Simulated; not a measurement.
TiSeTe (Janus 2H monolayer): the band gap by level of theory

All numbers come from a PAW code. All values are calculated for a non-magnetic cell, which may be hypothetical.

Structure: TiSeTe (Janus 2H monolayer), at its r2SCAN minimum. The sheet's in-plane cell has a = 3.632 Å, b = 3.632 Å (γ = 120.0°), and its outermost atoms lie 3.34 Å apart along the normal. Around Ti lie 3 Se at 2.56 Å and 3 Te at 2.82 Å; around Se lie 3 Ti at 2.56 Å; around Te lie 3 Ti at 2.82 Å.

```
Ti Se Te
1.0
     3.63204    0.00000    0.00000
    -1.81602    3.14544    0.00000
     0.00000    0.00000   31.28143
Ti Se Te
1 1 1
Direct
  0.33333 0.66667 0.29219
  0.66667 0.33333 0.33889
  0.66667 0.33333 0.23205
```
Periodic in the plane only; c spans the vacuum.

Relaxed lattice by functional, symmetry kept:
```tsv
functional	k mesh	a (Å)	thickness (Å)
PBE	12×12×1	3.624	3.38
r2SCAN	12×12×1	3.632	3.34
PBEsol	12×12×1	3.547	3.38
LDA	12×12×1	3.506	3.36
HSE06	6×6×1	3.621	3.32
```

Gaps on the r2SCAN cell, each the least over its mesh and the special points:

| level | k mesh | gap (eV) | kind | edges | least direct gap (eV) | rough cost |
| --- | --- | --- | --- | --- | --- | --- |
| LDA | 12×12×1 | 0.17 | indirect | Γ → Γ–M (0.83) | 0.58 | 7 core-seconds |
| PBE | 12×12×1 | 0.24 | indirect | Γ → Γ–M (0.83) | 0.65 | 10 core-seconds |
| PBE+SOC | 12×12×1 | 0.14 | indirect | Γ → Γ–M (0.83) | 0.58 | 40 core-seconds |
| r2SCAN | 12×12×1 | 0.49 | indirect | Γ → Γ–M (0.84) | 0.95 | 18 core-seconds |
| HSE06 | 6×6×1 | 0.94 | indirect | Γ → M | 1.43 | 5 core-minutes |
| HSE06+SOC | 6×6×1 | 0.84 | indirect | Γ → M | 1.34 | 20 core-minutes |
| PBE0 | 6×6×1 | 1.63 | indirect | Γ → M | 2.10 | 5 core-minutes |
| r2SCAN0 | 6×6×1 | 1.82 | indirect | Γ → M | 2.34 | 9 core-minutes |
| Hartree-Fock | 6×6×1 | 6.26 | indirect | Γ → M | 7.27 | 6 core-minutes |

PBE, PBE+SOC, HSE06+SOC: smearing of 0.02 eV; the others have fixed occupations.
Wave cutoffs: 420 eV, 500 eV (r2SCAN, r2SCAN0).
Points off the special ones are mesh points or PBE's searched band edges, reused at the other levels.
Costs come from shared machines and give only the order; PBE's includes the band path. The runs had 4 threads of AMD EPYC 9R45 96-Core Processor (Zen 5) (shared host).

HSE06 gives an indirect gap of 0.94 eV, from Γ to M; the least direct gap is 1.43 eV at M. Spin-orbit coupling changes the PBE gap by -0.09 eV, to 0.14 eV. Spin-orbit coupling changes the HSE06 gap by -0.10 eV, to 0.84 eV.

r2SCAN covers 36 % of the step from PBE to HSE06, while HSE06 needs about 16 times r2SCAN's cost (on a coarser mesh). For gaps to 0.1 eV, spin-orbit coupling (up to 0.10 eV here) is at the margin. Among these functionals the gap stays indirect.

Only the levels marked +SOC include spin-orbit coupling.

Gaps or overlaps of about a tenth of an eV are at the limit of these meshes: between the points read a gap can be smaller or closed.

The meshes of the hybrids are coarse, so their gaps aren't converged to the digits shown.
